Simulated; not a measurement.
**SiOs: levels along high-symmetry lines**

```
CELL_PARAMETERS angstrom
0.00000 2.68772 2.68772
2.68772 0.00000 2.68772
2.68772 2.68772 0.00000
ATOMIC_POSITIONS crystal
Os 0.00000 0.00000 0.00000
Si 0.25000 0.25000 0.25000
```

Atom numbers follow the list: Os1, Si2.

The structure comes from a relaxation in the same program, started in the zincblende type, and has space group F-43m. Whether it is a known phase or the ground state wasn't checked.

Spin–orbit coupling is left out, though it moves levels of the heavy atoms by tenths of an eV or more.

The calculation used DFT, r2SCAN, all-electron LAPW, scalar-relativistic.

The runs use a Γ-centred 11×11×11 k mesh, Fermi–Dirac smearing of 0.03 eV, basis error target 1 meV/atom, no spin polarisation.

Points in fractions of the reciprocal vectors of this cell: Γ (0, 0, 0), X (-0.5, -0.5, 0), U (-0.375, -0.375, 0.25), K (-0.375, 0, 0.375), L (0, 0, 0.5), W (-0.5, -0.25, 0.25). The path joins them by straight lines in the order Γ–X–U–K–Γ–L–W–X; legs that retrace an earlier one aren't tabulated. Energies are in eV from the Fermi level.

(1) Metal or insulator at this level of theory?

(2) Tabulate bands 26 to 32, counted from the lowest band of the run, along the path.

Results:

(1) No gap opens: metallic or semimetallic.

(2) 
| k (1/Å) | point | band 26 | band 27 | band 28 | band 29 | band 30 | band 31 | band 32 |
| --- | --- | --- | --- | --- | --- | --- | --- | --- |
| 0.00 | Γ | -3.24 | -3.24 | -0.86 | -0.86 | 7.48 | 8.15 | 8.15 |
| 0.23 |  | -3.13 | -3.13 | -1.03 | -0.78 | 7.27 | 7.27 | 7.50 |
| 0.47 |  | -2.80 | -2.80 | -1.41 | -0.56 | 5.66 | 5.66 | 6.30 |
| 0.70 |  | -2.28 | -2.28 | -1.74 | -0.27 | 3.68 | 3.99 | 3.99 |
| 0.94 |  | -1.66 | -1.66 | -1.65 | -0.01 | 1.34 | 2.61 | 2.61 |
| 1.17 | X | -1.31 | -1.31 | -1.19 | 0.02 | 0.09 | 2.00 | 2.00 |
| 1.25 |  | -1.43 | -1.33 | -1.08 | -0.05 | 0.05 | 2.05 | 2.08 |
| 1.33 |  | -1.57 | -1.40 | -1.06 | -0.11 | -0.06 | 2.17 | 2.31 |
| 1.42 |  | -1.66 | -1.51 | -1.30 | -0.20 | 0.02 | 2.28 | 2.63 |
| 1.50 |  | -1.76 | -1.64 | -1.63 | -0.35 | 0.30 | 2.33 | 3.03 |
| 1.58 | U | -2.15 | -1.79 | -1.63 | -0.49 | 0.64 | 2.32 | 3.47 |
| 1.73 |  | -2.64 | -1.71 | -1.51 | -0.50 | 0.69 | 2.29 | 3.73 |
| 1.87 |  | -3.15 | -1.69 | -1.37 | -0.41 | 0.57 | 2.30 | 3.89 |
| 2.01 |  | -3.15 | -1.69 | -1.37 | -0.41 | 0.57 | 2.30 | 3.89 |
| 2.15 |  | -2.64 | -1.71 | -1.51 | -0.50 | 0.69 | 2.29 | 3.73 |
| 2.30 | K | -2.15 | -1.79 | -1.63 | -0.49 | 0.64 | 2.32 | 3.47 |
| 2.55 |  | -3.23 | -2.22 | -0.99 | -0.91 | 1.42 | 2.44 | 4.98 |
| 2.79 |  | -3.04 | -2.58 | -1.17 | -0.36 | 1.95 | 3.74 | 6.61 |
| 3.04 |  | -2.95 | -2.90 | -1.16 | -0.66 | 4.15 | 5.33 | 8.13 |
| 3.29 |  | -3.15 | -3.13 | -0.97 | -0.83 | 6.68 | 6.99 | 8.13 |
| 3.54 | Γ | -3.24 | -3.24 | -0.86 | -0.86 | 7.48 | 8.15 | 8.15 |
| 3.74 |  | -3.17 | -3.17 | -0.89 | -0.89 | 6.77 | 7.90 | 8.02 |
| 3.94 |  | -3.02 | -3.02 | -0.91 | -0.91 | 4.62 | 7.43 | 7.43 |
| 4.15 |  | -2.89 | -2.89 | -0.78 | -0.78 | 2.45 | 6.46 | 6.46 |
| 4.35 |  | -2.85 | -2.85 | -0.52 | -0.52 | 0.75 | 5.57 | 5.57 |
| 4.55 | L | -2.85 | -2.85 | -0.37 | -0.37 | 0.06 | 5.20 | 5.20 |
| 4.72 |  | -2.92 | -2.76 | -0.45 | -0.39 | 0.11 | 4.87 | 5.08 |
| 4.88 |  | -3.09 | -2.48 | -0.76 | -0.40 | 0.28 | 4.03 | 4.74 |
| 5.05 |  | -3.28 | -1.98 | -1.21 | -0.40 | 0.51 | 2.98 | 4.26 |
| 5.21 |  | -3.27 | -1.75 | -1.20 | -0.38 | 0.49 | 2.14 | 3.81 |
| 5.38 | W | -3.18 | -1.94 | -0.69 | -0.31 | 0.08 | 1.92 | 3.61 |
| 5.49 |  | -2.80 | -1.91 | -0.67 | -0.37 | 0.08 | 1.93 | 3.51 |
| 5.61 |  | -2.23 | -1.82 | -0.61 | -0.52 | 0.08 | 1.95 | 3.20 |
| 5.73 |  | -1.71 | -1.68 | -0.74 | -0.45 | 0.07 | 1.98 | 2.75 |
| 5.84 |  | -1.49 | -1.40 | -0.99 | -0.16 | 0.07 | 1.99 | 2.25 |
| 5.96 | X | -1.31 | -1.31 | -1.19 | 0.02 | 0.09 | 2.00 | 2.00 |

Timing: the run behind this (2 atoms in its input) needed 48 s on one thread (processor not recorded). The program was a development build.
